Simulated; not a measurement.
Relaxed sheet of GaPCl2 (a trial structure of the chair type), cell area A = 13.386 Å²:

```yaml
crystal:
  lattice:
    - [3.93156, 0.00000, 0.00000]
    - [-1.96578, 3.40483, 0.00000]
    - [0.00000, 0.00000, 33.98667]
  periodic: [true, true, false]
  atoms:
    - { symbol: Ga, position: [0.33333, 0.66667, 0.48236] }
    - { symbol: P, position: [0.66667, 0.33333, 0.46021] }
    - { symbol: Cl, position: [0.33333, 0.66667, 0.54551] }
    - { symbol: Cl, position: [0.66667, 0.33333, 0.39944] }
```

Level of theory: DFT PBE+D3(BJ), scalar-relativistic, plane waves, PAW. Cutoff 420 eV; k points 9×9×1 on the computed 4-atom cell (Γ-centred); Gaussian smearing, width 0.02 eV; no spin polarisation. The sheet is isolated along c (Coulomb cut-off).

Under biaxial strain, atoms relaxed, stress positive in compression; ΔE is the free energy at this smearing, of which the stress is the derivative:

| strain (%) | σxx (N/m) | σyy (N/m) | ΔE (meV/cell) | thickness (Å) |
| --- | --- | --- | --- | --- |
| -2 | 1.380 | 1.380 | 21.93 | 4.987 |
| +2 | -1.138 | -1.138 | 19.99 | 4.944 |

Problem. Which in-plane elastic constants follow from the stresses?

Solution. With εxx = εyy = ε the tension along x is (C11 + C12)ε. The central difference gives C11 + C12 = (1.380 − (-1.138))/0.04 = 62.9 N/m and C22 + C12 = 62.9 N/m. The layer modulus for a change of area, (C11 + C22 + 2C12)/4, is 31.5 N/m.

Problem. Do the energies agree?

Solution. The second difference [ΔE(−ε) + ΔE(+ε)]/(A·ε²) = (21.93 + 19.99) meV/(13.386 Å² × 0.0004) × 16.02 N/m per eV/Å² = 125.4 N/m should equal C11 + C22 + 2C12 = 125.9 N/m; they differ by 0.4 %, so the two routes agree. The stress in compression and in tension differ in size because of the third-order constants.

Problem. The unstrained thickness between the outer atoms is 4.964 Å. How does it respond?

Solution. d ln t/dε = (4.944 − 4.987)/(4.964 × 0.04) = -0.22: the sheet thins as it is stretched, as its bonds turn towards the plane.

Problem. The gap on the k mesh is 1.705 eV at −2 %, 1.576 eV unstrained and 1.355 eV at +2 %. What is its slope?

Solution. On the stretched side -111 meV a percent, on the compressed side -64 meV a percent. The slopes differ, though both band edges stay at the same k points of the mesh: the gap curves with strain, or bands of different character cross there.

Wall times with 4 atoms in the input, where recorded: PBE+D3(BJ) cell relaxation, 32 s; PBE+D3(BJ) relaxation (5 runs), 28 to 46 s each. They ran on one thread (processor not recorded). Each time covers all that its run computed. The program was a development build.
